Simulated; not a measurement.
# AuCu3-type ThPb3

**The experiment.** The Crystallography Open Database holds a cell as deposited of cubic ThPb3 (space group Pm-3m), temperature not stated (1983): a = 4.859 Å, 28.68 Å³/atom.

The computed numbers are results of r²SCAN, scalar-relativistic (no spin polarisation) in a plane-wave PAW code at 500 eV, 8×8×8 k-mesh, Gaussian smearing of 0.05 eV. The datasets are the program's generated set soft_2.

```xyz
4
Lattice="4.8942 0.0000 0.0000 0.0000 4.8942 0.0000 0.0000 0.0000 4.8942" Properties=species:S:1:pos:R:3 pbc="T T T"
Th    0.0000    0.0000    0.0000
Pb    0.0000    2.4471    2.4471
Pb    2.4471    2.4471    0.0000
Pb    2.4471    0.0000    2.4471
```

The start was a prototype's sites filled with these elements; the Crystallography Open Database holds the compound in this structure.

The cell above was scaled in volume, its shape and atoms being fixed by the lattice's symmetry. Energies are counted from the cell above.

Cell and atoms are those of this level's equilibrium.

```
V (Å³/atom)  ΔE (meV/atom)  P (GPa)
      28.14           10.1      2.9
      28.72            2.4      1.4
      29.31            0.0      0.0
      29.89            2.2     -1.2
      30.48              ?        ?
      31.36           25.1     -3.7
```

(1) Fill in the withheld row.

(2) What do the points give for the equilibrium volume, the bulk modulus and its pressure derivative (third-order Birch–Murnaghan)?

Answers:

(1) ΔE (meV/atom): 8.6, P (GPa): -2.3.

(2) V0 = 29.31 Å³/atom, B0 = 64 GPa, B0′ = 4.6.

B0·V0 = 63.7 GPa × 29.31 Å³ = 11.65 eV/atom sets the scale: near the minimum ΔE ≈ ½ B0 V0 x², with x = V/V0 − 1, and a pressure of 0.6 GPa squeezes the volume by about 1 %. At the ends of the curve: x = −4.0 % predicts 9.4 meV/atom and the run gives 10.1; x = +7.0 % predicts 28.5 meV/atom and the run gives 25.1. Compression costs more and expansion less than the parabola says, since the crystal stiffens as it shrinks; B0′ measures that.

**Against experiment.** r²SCAN gives 4.894 Å and 29.31 Å³/atom, +2.2 % in volume (+0.7 % in length) from the database's cell. The static lattice lacks zero-point motion and thermal expansion, roughly 0.7 to 1.7 % in volume at 300 K (room temperature assumed) by Grüneisen's rule, γ·3k_BT/(B0·V0) with γ of 1 to 2.5, so this level's own overestimate is larger than the figure, nearer 2.9 to 3.9 %. Spin–orbit coupling, left out, also moves the volume of such heavy elements' compounds.

Spin–orbit coupling, which matters for such heavy elements, is left out. The run is a metal.

Time and hardware: 6 of the runs behind this (r2SCAN single point; inputs of 4 atoms) took 4.9 to 23 s of wall time each (median 5.5 s), on 4 threads of Arm Neoverse V2. Launch command: `dft run input.yaml --threads 4 --pin off --max-ram 6144MiB --backend cpu --events-out ev --progress --plain --runs-dir out`. The hosts were shared, and the program was a development build.
